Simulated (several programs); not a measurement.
# What each method gives for PbFBr (Janus 1T monolayer)

PbFBr (Janus 1T monolayer), relaxed with r2SCAN in the unnamed code, was computed with several methods. The sheet's in-plane cell has a = 4.137 Å, b = 4.137 Å (γ = 120.0°), and its outermost atoms lie 2.59 Å apart along the normal. Around Pb lie 3 F at 2.50 Å and 3 Br at 3.01 Å; around F lie 3 Pb at 2.50 Å; around Br lie 3 Pb at 3.01 Å. No spin polarisation. The prototype was imposed, so other structures may be more stable.

```
Pb F Br
1.0
     4.13671    0.00000    0.00000
    -2.06835    3.58250    0.00000
     0.00000    0.00000   29.33774
Pb F Br
1 1 1
Cartesian
  0.0000 0.0000 9.3619
  0.0000 2.3883 10.1150
  2.0684 1.1942 7.5231
```
Two periodic directions, a and b.

Gaps and times are for a single point on this cell. Times are rough, from shared hosts (Arm Neoverse V1; Arm Neoverse V2), and each method has its own mesh and cell size. PM6 (MOPAC), PM7 (MOPAC), GFN1-xTB (tblite), GFN2-xTB (tblite) treat a cluster of cells at its zone centre, which samples few k points: where these miss a band edge, the gap comes out too large for that reason alone. Gaps from k meshes are read at a limited set of points (mesh, symmetry points, PBE's band edges), so each method's own least gap may be somewhat smaller. xTB and the PM methods were fitted mostly to molecules, and can miss a solid's gap by electronvolts. Minimal bases can be far off for gaps. Times of the plane-wave rungs are withheld (a dash), since they come from other jobs, hosts and meshes; the meshes of hybrids and Hartree-Fock don't converge their gaps to the digits shown. GLLB-SC's gap includes the derivative discontinuity. d marks a direct gap, i an indirect one (no mark: not told apart), a dash a value that wasn't computed or didn't pass its checks.

| method | kind | gap (eV) | atoms computed | processor time |
| --- | --- | --- | --- | --- |
| PM7 (MOPAC) | semi-empirical | 8.22 | cluster | – |
| PM6 (MOPAC) | semi-empirical | 6.81 | cluster | – |
| GFN1-xTB (tblite) | tight binding | 4.35 | cluster | – |
| GFN2-xTB (tblite) | tight binding | 5.24 | cluster | – |
| light PBE (260 eV, its own mesh) | light plane-wave | 3.49 i | 3 | 4.7 s |
| PBE/single zeta (GPAW) | small basis | 2.88 i | 3 | – |
| LDA | semilocal | 3.33 i | 3 | – |
| PBE | semilocal | 3.44 i | 3 | – |
| r2SCAN | semilocal | 3.89 i | 3 | – |
| GLLB-SC (GPAW) | model potential | 6.14 | 3 | – |
| PBE+SOC | semilocal | 3.02 i | 3 | – |
| HSE06 | hybrid | 4.43 i | 3 | – |
| PBE0 | hybrid | 5.14 i | 3 | – |
| r2SCANh | hybrid | 4.51 i | 3 | – |
| LC-ωPBE | hybrid | 9.19 i | 3 | – |
| HSE06+SOC | hybrid | 3.98 i | 3 | – |

Against HSE06 (4.43 eV) the nearest gap at the points sampled is that of GFN1-xTB (tblite) (-0.08 eV) and the farthest that of LC-ωPBE (+4.76 eV). HSE06 is only a yardstick of convenience: for gaps this wide it usually falls short of measured ones, so a larger value can be the better one.

Only the rows marked +SOC include spin-orbit coupling.
